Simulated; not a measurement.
The cell is built from the rocksalt type as a first guess.

HgO: DFT, PBE, PAW with the program's default frozen-core files, scalar-relativistic.

The relaxation starts from this cell:

```
CELL_PARAMETERS angstrom
0.00000 2.23228 2.23228
2.23228 0.00000 2.23228
2.23228 2.23228 0.00000
ATOMIC_POSITIONS crystal
Hg 0.00000 0.00000 0.00000
O 0.50000 0.50000 0.50000
```

Output:

```
Engine: dft
Pseudopotentials: kind: paw
Pseudopotential: Hg, paw, valence charge 20, recommended cutoff 420 eV (normal)
Pseudopotential: O, paw, valence charge 6, recommended cutoff 420 eV (normal)
Functional definition: PBE
  parameter kappa = 0.804
  parameter beta = 0.06672455060314922
  exchange = pbe_x(kappa = kappa, mu = beta*pi^2/3)
  correlation = pbe_c(beta = beta)
Crystal: 2 atoms, lattice volume = 22.247 Å³
Basis set: ecut = 420 eV, 411 PW (Γ), exchange–correlation on 48×48×48 points (8 copies of the dense FFT grid, shifted against one another)
Bands: 17, of which v1, the nominal top of the filled ones, is band 13 counted from 1 (12 counted from 0)
Symmetry: 48 space group operations
Space group: Fm-3m (ITA 225), of the structure as read, at distance tolerance 2.8e-5 Å
k-points: 84 of 2197
Non-local potential: Hg, projectors of the file, l = 0: 3, l = 1: 2, l = 2: 2, l = 3: 1
Non-local potential: O, projectors of the file, l = 0: 2, l = 1: 2, l = 2: 1
PAW form: soft (Blöchl's): semilocal exchange-correlation on the pseudo side does not see the compensation charge
PAW one-centre angular grid: Hg, 590 points (default); XC on 64 Gauss nodes
PAW one-centre angular grid: O, 110 points (default); XC on 64 Gauss nodes
Initial density: superposition of atomic densities (neutral atoms: chi_scale 0, normalization atom), corrected by the library's trained network
Initial wavefunctions: pseudopotential atomic-orbital guess
Functional: x = pbe(κ = 0.804, μ = 0.2195149727645171), c = pbe(β = 0.06672455060314922)
SCF iter   1: F=—  HF=-14377.448129 eV  |F-HF|=—  |Δ(HF+E_count)|=         —  Δρ=4.57e-3  dr2=4.32e-3  ethr=1.77e-3  ⟨swp⟩=4.2  Hψ=6282  notcnv=0
preconditioner: auto → none  [metal: Δε(μ)=0.044 eV  Ē_g=15.869 eV  σ=0.050 eV  W_gap=0.21  n_scr=8 (ndim 8)  ℏωp=33.4 eV  f_vac=0.000  D(μ)=0.56/eV (n_scr^D=0)  sad-step TF]
SCF iter   2: F=—  HF=-14377.448334 eV  |F-HF|=—  |Δ(HF+E_count)|=   2.05e-4  Δρ=2.61e-3  dr2=1.62e-3  ethr=1.66e-5  ⟨swp⟩=1.5  Hψ=2156  notcnv=0
SCF iter   3: F=—  HF=-14377.448038 eV  |F-HF|=—  |Δ(HF+E_count)|=   2.96e-4  Δρ=3.55e-4  dr2=1.65e-5  ethr=6.22e-6  ⟨swp⟩=2.3  Hψ=1864  notcnv=0
SCF iter   4: F=—  HF=-14377.448036 eV  |F-HF|=—  |Δ(HF+E_count)|=   2.04e-6  Δρ=1.15e-4  dr2=2.35e-6  ethr=6.33e-8  ⟨swp⟩=2.0  Hψ=2440  notcnv=0
SCF iter   5: F=—  HF=-14377.448035 eV  |F-HF|=—  |Δ(HF+E_count)|=   9.48e-7  Δρ=2.63e-5  dr2=1.39e-7  ethr=9.03e-9  ⟨swp⟩=2.0  Hψ=2314  notcnv=0
SCF iter   6: F=-14377.448035 eV  HF=-14377.448035 eV  |F-HF|=2.89e-10  |Δ(HF+E_count)|=   2.84e-8  Δρ=2.73e-6  dr2=1.09e-9  ethr=3.85e-10  ⟨swp⟩=4.0  Hψ=4292  notcnv=0
SCF 1 converged in 6 iterations: F = -14377.448035 eV  dr2 = 1.09e-9
  greatest PAW one-centre occupation: 1.000 electrons in one spin orbital (limit 2), on the Hg atom at site 0 (counted from 0), in its partial waves of l = 1
relax step   1: F+E_penalty+E_count = -14377.44803476 eV  Δ(F+E_penalty+E_count) = +0.000e0 eV  max|allowed force component| = 1.006e-29 eV/Å  Δτ_max = 0.0000 Å  P = +68.888 GPa  Ω = 22.247 Å³  (6 SCF iters, dr2 threshold 1.00e-7 eV, accepted)
Crystal: 2 atoms, lattice volume = 25.662 Å³
Basis set: ecut = 420 eV, 531 PW (Γ), exchange–correlation on 48×48×48 points (8 copies of the dense FFT grid, shifted against one another)
Initial density: handed on by an earlier stage of this run
Initial wavefunctions: those handed on with the density
iter 1 solved again at ethr=2.67e-4 eV; its pass at ethr=3.10e-3 eV (dr2=6.95e-2 eV) is discarded
SCF iter   1: F=—  HF=-14378.382758 eV  |F-HF|=—  |Δ(HF+E_count)|=         —  Δρ=1.89e-2  dr2=6.92e-2  ethr=2.67e-4  ⟨swp⟩=1.0  Hψ=8587  notcnv=0
preconditioner: auto → Kerker (q_TF=auto, 2.734 Å⁻¹)  [metal: Δε(μ)=0.030 eV  Ē_g=14.556 eV  σ=0.050 eV  W_gap=0.15  n_scr=14 (ndim 8)  ℏωp=31.1 eV  f_vac=0.000  D(μ)=0.60/eV (n_scr^D=0)]
SCF iter   2: F=—  HF=-14378.366095 eV  |F-HF|=—  |Δ(HF+E_count)|=   1.67e-2  Δρ=5.09e-3  dr2=6.33e-3  ethr=2.66e-4  ⟨swp⟩=2.0  Hψ=2355  notcnv=0
SCF iter   3: F=—  HF=-14378.365306 eV  |F-HF|=—  |Δ(HF+E_count)|=   7.89e-4  Δρ=2.97e-3  dr2=2.12e-3  ethr=2.43e-5  ⟨swp⟩=1.0  Hψ=1452  notcnv=0
SCF iter   4: F=—  HF=-14378.365190 eV  |F-HF|=—  |Δ(HF+E_count)|=   1.16e-4  Δρ=5.98e-4  dr2=7.25e-5  ethr=8.17e-6  ⟨swp⟩=2.6  Hψ=2088  notcnv=0
SCF iter   5: F=—  HF=-14378.365245 eV  |F-HF|=—  |Δ(HF+E_count)|=   5.58e-5  Δρ=1.47e-4  dr2=3.60e-6  ethr=2.79e-7  ⟨swp⟩=2.2  Hψ=2045  notcnv=0
SCF iter   6: F=-14378.365252 eV  HF=-14378.365252 eV  |F-HF|=1.42e-7  |Δ(HF+E_count)|=   6.59e-6  Δρ=2.96e-5  dr2=1.25e-7  ethr=7.69e-10  ⟨swp⟩=3.0  Hψ=5505  notcnv=0
SCF 2 converged in 6 iterations: F = -14378.365252 eV  dr2 = 1.25e-7
  greatest PAW one-centre occupation: 1.000 electrons in one spin orbital (limit 2), on the Hg atom at site 0 (counted from 0), in its partial waves of l = 0
relax step   2: F+E_penalty+E_count = -14378.36525211 eV  Δ(F+E_penalty+E_count) = -9.172e-1 eV  max|allowed force component| = 5.719e-30 eV/Å  Δτ_max = 0.0000 Å  P = +23.458 GPa  Ω = 25.662 Å³  energy of the carried Pulay correction = -1.189e-2 eV  (6 SCF iters, dr2 threshold 2.00e-7 eV, accepted)
Crystal: 2 atoms, lattice volume = 27.865 Å³
Basis set: ecut = 420 eV, 537 PW (Γ), exchange–correlation on 48×48×48 points (8 copies of the dense FFT grid, shifted against one another)
iter 1 solved again at ethr=5.17e-5 eV; its pass at ethr=3.10e-3 eV (dr2=1.34e-2 eV) is discarded
SCF iter   1: F=—  HF=-14378.559858 eV  |F-HF|=—  |Δ(HF+E_count)|=         —  Δρ=8.19e-3  dr2=1.33e-2  ethr=5.17e-5  ⟨swp⟩=1.0  Hψ=8600  notcnv=0
preconditioner: auto → Kerker (q_TF=auto, 2.697 Å⁻¹)  [metal: Δε(μ)=0.017 eV  Ē_g=13.960 eV  σ=0.050 eV  W_gap=0.08  n_scr=14 (ndim 8)  ℏωp=29.8 eV  f_vac=0.000  D(μ)=0.68/eV (n_scr^D=0)]
SCF iter   2: F=—  HF=-14378.556837 eV  |F-HF|=—  |Δ(HF+E_count)|=   3.02e-3  Δρ=2.57e-3  dr2=1.66e-3  ethr=5.12e-5  ⟨swp⟩=2.0  Hψ=2371  notcnv=0
SCF iter   3: F=—  HF=-14378.556647 eV  |F-HF|=—  |Δ(HF+E_count)|=   1.91e-4  Δρ=1.51e-3  dr2=5.73e-4  ethr=6.38e-6  ⟨swp⟩=1.0  Hψ=1428  notcnv=0
SCF iter   4: F=—  HF=-14378.556612 eV  |F-HF|=—  |Δ(HF+E_count)|=   3.49e-5  Δρ=3.01e-4  dr2=2.06e-5  ethr=2.20e-6  ⟨swp⟩=2.7  Hψ=2201  notcnv=0
SCF iter   5: F=—  HF=-14378.556630 eV  |F-HF|=—  |Δ(HF+E_count)|=   1.84e-5  Δρ=7.76e-5  dr2=1.26e-6  ethr=7.92e-8  ⟨swp⟩=2.1  Hψ=1999  notcnv=0
SCF iter   6: F=-14378.556632 eV  HF=-14378.556632 eV  |F-HF|=5.25e-8  |Δ(HF+E_count)|=   2.33e-6  Δρ=1.51e-5  dr2=3.56e-8  ethr=7.69e-10  ⟨swp⟩=4.0  Hψ=4692  notcnv=0
SCF 3 converged in 6 iterations: F = -14378.556632 eV  dr2 = 3.56e-8
relax step   3: F+E_penalty+E_count = -14378.55663244 eV  Δ(F+E_penalty+E_count) = -1.914e-1 eV  max|allowed force component| = 1.946e-29 eV/Å  Δτ_max = 0.0000 Å  P = +6.453 GPa  Ω = 27.865 Å³  energy of the carried Pulay correction = -1.870e-2 eV  (6 SCF iters, dr2 threshold 2.00e-7 eV, accepted)
[...]
SCF iter   5: F=-14378.660646 eV  HF=-14378.660646 eV  |F-HF|=1.92e-8  |Δ(HF+E_count)|=   3.38e-8  Δρ=1.60e-5  dr2=5.07e-8  ethr=3.43e-9  ⟨swp⟩=2.3  Hψ=2330  notcnv=0
SCF iter   6: F=-14378.660646 eV  HF=-14378.660646 eV  |F-HF|=5.38e-10  |Δ(HF+E_count)|=   3.35e-9  Δρ=2.70e-6  dr2=9.18e-10  ethr=1.95e-10  ⟨swp⟩=2.0  Hψ=4792  notcnv=0
SCF 7 converged in 6 iterations: F = -14378.660646 eV  dr2 = 9.18e-10
relax step   7: F+E_penalty+E_count = -14378.66064597 eV  Δ(F+E_penalty+E_count) = -6.381e-3 eV  max|allowed force component| = 6.574e-30 eV/Å  Δτ_max = 0.0000 Å  P = +0.719 GPa  Ω = 29.617 Å³  energy of the carried Pulay correction = -1.951e-3 eV  (6 SCF iters, dr2 threshold 2.00e-7 eV, accepted)
Crystal: 2 atoms, lattice volume = 29.793 Å³
iter 1 solved again at ethr=2.23e-7 eV; its pass at ethr=3.10e-3 eV (dr2=5.80e-5 eV) is discarded
SCF iter   1: F=—  HF=-14378.660479 eV  |F-HF|=—  |Δ(HF+E_count)|=         —  Δρ=4.06e-4  dr2=3.33e-5  ethr=2.23e-7  ⟨swp⟩=2.1  Hψ=7862  notcnv=0
preconditioner: auto → none  [insulator: Δε(μ)=0.477 eV  Ē_g=13.498 eV  σ=0.050 eV  W_gap=0.50  n_scr=14 (ndim 8)  ℏωp=28.9 eV  f_vac=0.002  D(μ)=0.70/eV (n_scr^D=0)  ε∞_Penn≈5.6]
SCF iter   2: F=—  HF=-14378.660475 eV  |F-HF|=—  |Δ(HF+E_count)|=   3.17e-6  Δρ=1.87e-4  dr2=6.69e-6  ethr=1.28e-7  ⟨swp⟩=2.1  Hψ=2197  notcnv=0
SCF iter   3: F=—  HF=-14378.660474 eV  |F-HF|=—  |Δ(HF+E_count)|=   9.84e-7  Δρ=3.09e-5  dr2=2.82e-7  ethr=2.57e-8  ⟨swp⟩=2.0  Hψ=2086  notcnv=0
iter 4 did not close the SCF: its close was put off for the readings that it lacked (scf_convergence_deferred on its scf_iter line)
SCF iter   4: F=-14378.660474 eV  HF=-14378.660474 eV  |F-HF|=2.22e-9  |Δ(HF+E_count)|=   5.63e-8  Δρ=8.04e-6  dr2=1.14e-8  ethr=1.09e-9  ⟨swp⟩=2.4  Hψ=2310  notcnv=0
iter 5 did not close the SCF: its close was put off for the readings that it lacked (scf_convergence_deferred on its scf_iter line)
SCF iter   5: F=-14378.660474 eV  HF=-14378.660474 eV  |F-HF|=2.55e-11  |Δ(HF+E_count)|=   4.15e-9  Δρ=9.16e-7  dr2=6.21e-11  ethr=4.40e-11  ⟨swp⟩=2.4  Hψ=2091  notcnv=0
SCF iter   6: F=-14378.660474 eV  HF=-14378.660474 eV  |F-HF|=5.46e-12  |Δ(HF+E_count)|=  4.00e-11  Δρ=6.31e-8  dr2=6.46e-13  ethr=1.00e-12  ⟨swp⟩=1.0  Hψ=3207  notcnv=0
SCF 8 converged in 6 iterations: F = -14378.660474 eV  dr2 = 6.46e-13
relax step   8: F+E_penalty+E_count = -14378.66047433 eV  Δ(F+E_penalty+E_count) = +1.716e-4 eV  max|allowed force component| = 7.297e-30 eV/Å  Δτ_max = 0.0000 Å  P = +0.039 GPa  Ω = 29.793 Å³  energy of the carried Pulay correction = -2.535e-3 eV  (6 SCF iters, dr2 threshold 2.00e-7 eV, accepted)
iter 1 solved again at ethr=6.73e-8 eV; its pass at ethr=3.10e-3 eV (dr2=1.75e-5 eV) is discarded
SCF iter   1: F=—  HF=-14378.662924 eV  |F-HF|=—  |Δ(HF+E_count)|=         —  Δρ=3.10e-4  dr2=2.70e-6  ethr=6.73e-8  ⟨swp⟩=3.1  Hψ=10094  notcnv=0
preconditioner: auto → Kerker (q_TF=auto, 2.667 Å⁻¹)  [metal: Δε(μ)=0.002 eV  Ē_g=13.484 eV  σ=0.050 eV  W_gap=0.01  n_scr=14 (ndim 8)  ℏωp=28.9 eV  f_vac=0.002  D(μ)=0.70/eV (n_scr^D=0)]
SCF iter   2: F=—  HF=-14378.663031 eV  |F-HF|=—  |Δ(HF+E_count)|=   1.07e-4  Δρ=1.55e-4  dr2=5.16e-7  ethr=1.04e-8  ⟨swp⟩=2.0  Hψ=2175  notcnv=0
SCF iter   3: F=—  HF=-14378.663066 eV  |F-HF|=—  |Δ(HF+E_count)|=   3.48e-5  Δρ=1.81e-5  dr2=2.40e-8  ethr=1.99e-9  ⟨swp⟩=2.0  Hψ=2190  notcnv=0
SCF iter   4: F=—  HF=-14378.663066 eV  |F-HF|=—  |Δ(HF+E_count)|=   2.93e-7  Δρ=8.80e-7  dr2=4.43e-11  ethr=9.24e-11  ⟨swp⟩=2.0  Hψ=2124  notcnv=0
iter 5 did not close the SCF: its close was put off for the readings that it lacked (scf_convergence_deferred on its scf_iter line)
SCF iter   5: F=-14378.663066 eV  HF=-14378.663066 eV  |F-HF|=9.09e-12  |Δ(HF+E_count)|=  3.00e-10  Δρ=1.66e-7  dr2=3.40e-12  ethr=1.00e-12  ⟨swp⟩=1.1  Hψ=1509  notcnv=0
SCF iter   6: F=-14378.663066 eV  HF=-14378.663066 eV  |F-HF|=0.00e0  |Δ(HF+E_count)|=  5.46e-12  Δρ=1.43e-8  dr2=5.23e-14  ethr=1.00e-12  ⟨swp⟩=3.0  Hψ=5389  notcnv=0
SCF 9 converged in 6 iterations: F = -14378.663066 eV  dr2 = 5.23e-14
relax step   9: F+E_penalty+E_count = -14378.66306634 eV  Δ(F+E_penalty+E_count) = -2.592e-3 eV  max|allowed force component| = 6.311e-30 eV/Å  Δτ_max = 0.0000 Å  P = +0.057 GPa  Ω = 29.793 Å³  stress off target by 5.66e-2 GPa  SCF on the basis re-selected at this cell (its energy is not comparable with the rows above)  (6 SCF iters)
basis re-selected at this cell: Δ(F+E_penalty+E_count) = -2.592e-3 eV, ΔP = +0.017 GPa vs the last step (what re-selecting the basis moved, of the pressure what is left beyond the Pulay correction that the steps carried, after the strain that the cell walked since its last selection, with what the two solves' SCF thresholds leave and, on support functions, any second-order correction that the steps lacked; it is no measure of the basis error at this ecutwfc). This SCF's stress stands 5.66e-2 GPa from its target on what of the cell is left free (relax.cell.stress_tol is 5.00e-2 GPa) and its largest allowed force component is 6.31e-30 eV/Å (relax.f_tol is 5.00e-3 eV/Å): not within both, so this SCF does not close the relaxation
Crystal: 2 atoms, lattice volume = 29.808 Å³
iter 1 solved again at ethr=1.63e-9 eV; its pass at ethr=3.10e-3 eV (dr2=4.24e-7 eV) is discarded
SCF iter   1: F=—  HF=-14378.663024 eV  |F-HF|=—  |Δ(HF+E_count)|=         —  Δρ=3.45e-5  dr2=2.41e-7  ethr=1.63e-9  ⟨swp⟩=2.3  Hψ=7884  notcnv=0
preconditioner: auto → Kerker (q_TF=auto, 2.667 Å⁻¹)  [metal: Δε(μ)=0.003 eV  Ē_g=13.481 eV  σ=0.050 eV  W_gap=0.01  n_scr=14 (ndim 8)  ℏωp=28.9 eV  f_vac=0.003  D(μ)=0.70/eV (n_scr^D=0)]
SCF iter   2: F=—  HF=-14378.663028 eV  |F-HF|=—  |Δ(HF+E_count)|=   3.71e-6  Δρ=1.91e-5  dr2=8.42e-8  ethr=9.27e-10  ⟨swp⟩=1.0  Hψ=1428  notcnv=0
iter 3 did not close the SCF: its close was put off for the readings that it lacked (scf_convergence_deferred on its scf_iter line)
SCF iter   3: F=-14378.663028 eV  HF=-14378.663028 eV  |F-HF|=8.84e-10  |Δ(HF+E_count)|=   1.95e-8  Δρ=3.42e-6  dr2=4.07e-9  ethr=3.24e-10  ⟨swp⟩=2.8  Hψ=2194  notcnv=0
iter 4 did not close the SCF: its close was put off for the readings that it lacked (scf_convergence_deferred on its scf_iter line)
SCF iter   4: F=-14378.663028 eV  HF=-14378.663028 eV  |F-HF|=2.24e-10  |Δ(HF+E_count)|=   1.26e-9  Δρ=9.63e-7  dr2=1.90e-10  ethr=1.57e-11  ⟨swp⟩=2.0  Hψ=1947  notcnv=0
iter 5 did not close the SCF: its close was put off for the readings that it lacked (scf_convergence_deferred on its scf_iter line)
SCF iter   5: F=-14378.663028 eV  HF=-14378.663028 eV  |F-HF|=9.09e-12  |Δ(HF+E_count)|=  2.71e-10  Δρ=2.40e-7  dr2=1.16e-11  ethr=1.00e-12  ⟨swp⟩=2.0  Hψ=2040  notcnv=0
SCF iter   6: F=-14378.663028 eV  HF=-14378.663028 eV  |F-HF|=3.64e-12  |Δ(HF+E_count)|=  9.09e-12  Δρ=7.51e-8  dr2=9.24e-13  ethr=1.00e-12  ⟨swp⟩=1.1  Hψ=3206  notcnv=0
SCF 10 converged in 6 iterations: F = -14378.663028 eV  dr2 = 9.24e-13
relax step  10: F+E_penalty+E_count = -14378.66302790 eV  Δ(F+E_penalty+E_count) = +3.844e-5 eV  max|allowed force component| = 4.536e-30 eV/Å  Δτ_max = 0.0000 Å  P = -0.001 GPa  Ω = 29.808 Å³  energy of the carried Pulay correction = -4.106e-5 eV  (6 SCF iters, dr2 threshold 8.00e-9 eV, accepted)
iter 1 solved again at ethr=3.71e-8 eV; its pass at ethr=3.10e-3 eV (dr2=9.64e-6 eV) is discarded
SCF iter   1: F=—  HF=-14378.663040 eV  |F-HF|=—  |Δ(HF+E_count)|=         —  Δρ=1.50e-6  dr2=1.08e-10  ethr=3.71e-8  ⟨swp⟩=3.0  Hψ=10322  notcnv=0
eigensolver tolerance schedule: the retry pair's looser diagonalisation over-reported the residual by 89570.99 of it (diagonalisation noise at an unbounded share of the residual, at the tolerance the schedule requests for it); recorded, not acted on — ethr = c·dr2/N_el stays at c = 1.0e-1
SCF iter   2: F=—  HF=-14378.663045 eV  |F-HF|=—  |Δ(HF+E_count)|=   4.56e-6  Δρ=7.51e-7  dr2=2.36e-11  ethr=1.00e-12  ⟨swp⟩=3.0  Hψ=2991  notcnv=0
iter 3 did not close the SCF: its close was put off for the readings that it lacked (scf_convergence_deferred on its scf_iter line)
SCF iter   3: F=-14378.663045 eV  HF=-14378.663045 eV  |F-HF|=3.64e-12  |Δ(HF+E_count)|=  3.64e-11  Δρ=1.55e-7  dr2=1.72e-12  ethr=1.00e-12  ⟨swp⟩=1.0  Hψ=1428  notcnv=0
iter 4 did not close the SCF: its close was put off for the readings that it lacked (scf_convergence_deferred on its scf_iter line)
SCF iter   4: F=-14378.663045 eV  HF=-14378.663045 eV  |F-HF|=1.09e-11  |Δ(HF+E_count)|=  3.64e-12  Δρ=4.05e-8  dr2=2.21e-13  ethr=1.00e-12  ⟨swp⟩=1.0  Hψ=1428  notcnv=0
iter 5 did not close the SCF: its close was put off for the readings that it lacked (scf_convergence_deferred on its scf_iter line)
SCF iter   5: F=-14378.663045 eV  HF=-14378.663045 eV  |F-HF|=1.82e-12  |Δ(HF+E_count)|=  3.64e-12  Δρ=4.32e-9  dr2=4.38e-15  ethr=1.00e-12  ⟨swp⟩=1.0  Hψ=1428  notcnv=0
iter 6 did not close the SCF: its close was put off for the readings that it lacked (scf_convergence_deferred on its scf_iter line)
SCF iter   6: F=-14378.663045 eV  HF=-14378.663045 eV  |F-HF|=7.28e-12  |Δ(HF+E_count)|=  1.82e-12  Δρ=2.02e-9  dr2=9.41e-16  ethr=1.00e-12  ⟨swp⟩=1.0  Hψ=1428  notcnv=0
SCF iter   7: F=-14378.663045 eV  HF=-14378.663045 eV  |F-HF|=0.00e0  |Δ(HF+E_count)|=  5.46e-12  Δρ=6.28e-10  dr2=7.67e-17  ethr=1.00e-12  ⟨swp⟩=1.4  Hψ=3271  notcnv=0
SCF 11 converged in 7 iterations: F = -14378.663045 eV  dr2 = 7.67e-17
relax step  11: F+E_penalty+E_count = -14378.66304463 eV  Δ(F+E_penalty+E_count) = -1.673e-5 eV  max|allowed force component| = 2.432e-30 eV/Å  Δτ_max = 0.0000 Å  P = -0.001 GPa  Ω = 29.808 Å³  stress off target by 7.52e-4 GPa  SCF on the basis re-selected at this cell (its energy is not comparable with the rows above)  (7 SCF iters)
basis re-selected at this cell: Δ(F+E_penalty+E_count) = -1.673e-5 eV, ΔP = +0.000 GPa vs the last step (what re-selecting the basis moved, of the pressure what is left beyond the Pulay correction that the steps carried, after the strain that the cell walked since its last selection, with what the two solves' SCF thresholds leave and, on support functions, any second-order correction that the steps lacked; it is no measure of the basis error at this ecutwfc). This SCF's stress stands 7.52e-4 GPa from its target on what of the cell is left free (relax.cell.stress_tol is 5.00e-2 GPa) and its largest allowed force component is 2.43e-30 eV/Å (relax.f_tol is 5.00e-3 eV/Å): within both
SCF converged after 7 iterations
Free energy (F): -14378.663045 eV
Harris-Foulkes:  -14378.663045 eV  (|F-HF|=0.00e0)
Internal energy: -14378.657425 eV  (E = F + TS)
E sigma→0 (E₀):  -14378.660235 eV
Entropy (-TS):   -0.005619 eV (-2.810 meV/atom)
Fermi energy:    12.394606 eV
--- Per-component energies (eV) ---
  E_band       = -375.817166
  E_kinetic    = 773.933900
  E_local      = -2706.632610  (includes V_loc(G=0)·N_el)
  E_nonlocal   = 123.729230
  E_hartree    = 1131.026581
  E_xc         = -292.061843
  E_vxc        = -353.643807  (∫ρ·V_xc dr)
  E_paw        = -10101.899824  (= ΣΔE_a)
  E_vpaw       = -475.260129  (= ΣTr[D̂ρ^β])
  E_aug_tail   = 0.003086  (compensation charges beyond the density's cutoff)
  E_ewald      = -3306.755947
  E_smearing   = -0.005619  (= −TS)
  E_closure    = 0.000000  (closes the sum)
  Σ components = -14378.663045   (vs F -14378.663045, Δ=0.00e0)
--- Forces (eV/Å), atoms counted from 1 ---
  atom   1  Hg    -0.00000000     0.00000000    -0.00000000
  atom   2  O      0.00000000     0.00000000    -0.00000000
  max |Σ_I F_I| component: 5.19e-30 eV/Å
--- Stress (GPa, compression-positive) ---
       -0.000752       0.000000       0.000000
        0.000000      -0.000752       0.000000
        0.000000       0.000000      -0.000752
  P = ⅓ Tr σ = -0.0008 GPa (-0.008 kbar)
--- Relaxed structure (8 steps of the walk, 8 accepted, 3 SCFs on fresh bases) ---
  F+E_penalty+E_count = -14378.66304463 eV   max|allowed force component| = 2.432e-30 eV/Å   (the final SCF, on the basis selected at the relaxed cell)
  cell:  # Å, volume = 29.8080 Å³
    - [5.4068621251592505e-34, 2.4609401183559076, 2.4609401183559076]
    - [2.4609401183559076, 6.345334815556374e-34, 2.4609401183559076]
    - [2.4609401183559076, 2.4609401183559076, 2.418808930850143e-33]
  atoms:
    - { symbol: Hg, position: [3.594843966820838e-36, -1.2581953883821147e-35, -1.977164181741184e-35] }
    - { symbol: O, position: [0.5, 0.5, 0.5] }
```

The run behind this (2 atoms in its input) needed 16 s of wall time on one thread (processor not recorded). The program was a development build.
